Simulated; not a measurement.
All numbers below come from an electronic-structure code, DFT PBE, scalar-relativistic, plane waves, PAW. All cells share a 420 eV cutoff and Γ-centred k meshes spaced at most about 0.3 Å⁻¹ (about 0.25 or finer for metals, 2π included). Spin is collinear.

All energies are static (0 K, no zero-point motion).

Two forms of Na4TiO3 were relaxed alike.

A. (parallel moments up to 0.4 μB)

```xyz
8
Lattice="2.7542 0.0000 0.0000 0.0000 2.7568 0.0000 0.0000 0.0000 15.5094" Properties=species:S:1:pos:R:3 pbc="T T T"
Na    1.3771    0.0000    1.2457
Na    1.3771    1.3784    4.9580
Na    1.3771    0.0000   14.2636
Na    1.3771    1.3784   10.5513
Ti    1.3771    1.3784    7.7547
O     0.0000    0.0000    8.9579
O     0.0000    0.0000    6.5514
O     0.0000    1.3784    0.0000
```

B. (parallel moments up to 1.1 μB)

```xyz
16
Lattice="-3.5468 3.5468 4.0264 3.5468 -3.5468 4.0264 3.5468 3.5468 -4.0264" Properties=species:S:1:pos:R:3 pbc="T T T"
Na    2.4848    1.0620    1.2275
Na   -1.0620    4.6088    2.7989
Na    4.6088   -1.0620    1.2275
Na    1.0620    2.4848    2.7989
Na    1.0620    4.6088    1.2275
Na    4.6088    1.0620    2.7989
Na    2.4848   -1.0620    2.7989
Na   -1.0620    2.4848    1.2275
Ti    0.0000    0.0000    4.0264
Ti    0.0000    0.0000    0.0000
O     1.1309    2.4160    0.0000
O     2.4160    1.1309    4.0264
O    -1.1309    2.4160    4.0264
O     0.0000    0.0000    2.0132
O     0.0000    0.0000    6.0396
O     4.6777    1.1309    0.0000
```

Question: Which would you expect to be lower, and how large is the difference?

Answer: A is lower, by 96 meV/atom. A has space group Pmmm (No. 47), 14.7 Å³/atom and no gap on its mesh; B has space group I4/mcm (No. 140), 12.7 Å³/atom and no gap. Counting O atoms around Na and Ti (those within 1.25 times the shortest such distance or 1.15 times the sum of covalent radii; a plus sign parts nearer from farther groups), A has Na 4, Ti 8 and B has Na 1+2+3, Ti 2. The lower one is the more open, so pressure narrows the difference. Both come from invented guesses. The lowest form computed isn't among them: it has space group P4/mmm (No. 123), 16.0 Å³/atom and lies 248 meV/atom below the best shown.

Another magnetic order may lie lower. Cells relaxed within their symmetry can be saddle points. Some candidate types were left out of the draw beforehand, so a known form may be missing.
